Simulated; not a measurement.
# EuN (rocksalt): equation of state

An exercise on one series of results from a longer session: the logs are not shown, and one member is left open.

Computed with an electronic-structure code (DFT PBE+U (U_eff = 6 eV on Eu 4f), scalar-relativistic, plane waves, PAW, unless a step's input says otherwise).

3 further runs of the same task are left out: 2 that didn't finish, 1 set aside as unsound or not needed. Runs told in other sessions of the task aren't counted.

## The system as given

The structure is cubic, space group Fm-3m (No. 225). The conventional cell has a = 5.032 Å, b = 5.032 Å, c = 5.032 Å, α = 90.00°, β = 90.00°, γ = 90.00°. Around Eu (site symmetry m-3m) lie 6 N at 2.52 Å. N (site symmetry m-3m) is surrounded by 6 Eu at 2.52 Å.

As a file:

```cif
data_structure
_symmetry_space_group_name_H-M 'P 1'
_symmetry_Int_Tables_number 1
_cell_length_a 3.5578
_cell_length_b 3.5578
_cell_length_c 3.5578
_cell_angle_alpha 60.000
_cell_angle_beta 60.000
_cell_angle_gamma 60.000
_cell_volume 31.85
loop_
_atom_site_label
_atom_site_type_symbol
_atom_site_fract_x
_atom_site_fract_y
_atom_site_fract_z
_atom_site_occupancy
Eu1 Eu 0.50000 0.50000 0.50000 1
N1 N 0.00000 0.00000 0.00000 1
```

This cell comes from an earlier session at PBE+U (U_eff = 6 eV on Eu 4f): 15.923 Å³/atom at 0.00 GPa, on a 10×10×10 mesh.

Volume factors to run: 0.980, 1.020, 0.960, 1.040, 1.070, 1.100, 0.945.

Set-up of the first run:

Input file input.yaml:

```yaml
crystal:
  lattice:
    - [0.0, 2.4988895084, 2.4988895084]
    - [2.4988895084, 0.0, 2.4988895084]
    - [2.4988895084, 2.4988895084, 0.0]
  atoms:
    - { symbol: Eu, position: [0.5, 0.5, 0.5], spin: 6.56 }
    - { symbol: "N", position: [0.0, 0.0, 0.0] }
basis:
  ecutwfc: 420
  ecutrho_ratio: 4
kpoints:
  mp_grid: { grid: [10, 10, 10] }
hamiltonian:
  xc: pbe
  hubbard:
    sites:
      - { species: Eu, l: f, u_eff: 6.0, starting_ns: start.occupation_matrices }
    ns_hold: { iters: 6 }
scf:
  occupations: { method: gaussian, width: 0.05 }
  lower_state_search: "off"
output:
  forces: true
  stress: true
  eigenvalues: true
  populations: true
  hubbard: { sites: [{ species: Eu, l: f }] }
magnetization:
  spin_polarized: true
```

start.occupation_matrices holds the open shells' occupation matrices from the neighbouring geometry.

Command:

```console
$ dft run input.yaml --threads 2 --pin off --max-ram 2662MiB --backend cpu --events-out ev --progress --plain --runs-dir out
```

Among the steps run: Volume × 0.980; Volume × 1.020; Volume × 0.960; Scaling the volume by 1.040; At 1.070 of the relaxed volume; At 1.100 of the relaxed volume; Volume × 0.945.

One table of the session follows, with a row left open; its other results are not shown here.

It belongs to the step «The fit». 

| volume (Å³/atom) | energy (meV/atom) | pressure (GPa) | moment of atom 1 (μB) |
| --- | --- | --- | --- |
| 15.047 | 23.70 | 9.13 | 5.93 |
| 15.286 | 12.19 | 6.37 | 5.94 |
| 15.604 | 2.93 | 3.01 | 5.95 |
| 15.923 | 0.00 | 0.00 | 5.96 |
| 16.241 | 2.70 | -2.69 | 5.97 |
| 16.560 | 10.51 | -5.10 | 5.98 |
| 17.037 | ? | ? | ? |
| 17.515 | 58.36 | -10.38 | 6.03 |

**Question.** Estimate the row for volume (Å³/atom) = 17.037.

Worked estimate for «energy (meV/atom)». A straight line through the neighbours (16.560, 10.51) and (17.515, 58.36) gives 10.51 + (58.36 − 10.51) × (17.037 − 16.560) / (17.515 − 16.560) = 34.41; a parabola fitted to 3 rows on both sides gives 29.82.

The run gave: energy (meV/atom): 30.52; pressure (GPa): -8.08; moment of atom 1 (μB): 6.00. In «energy (meV/atom)» the line misses by +3.89 and the parabola by -0.70.

Caveats from the session: Warnings in the runs' records: filled band counts differ across k points, symmetry narrowed by occupation matrices, stability check not made.

Time and hardware: 8 of the runs behind this (inputs of 2 atoms) took 9 to 23 s of wall time each (median 10 s), on 2 threads of Arm Neoverse V1. The hosts were shared, and the program was a development build.
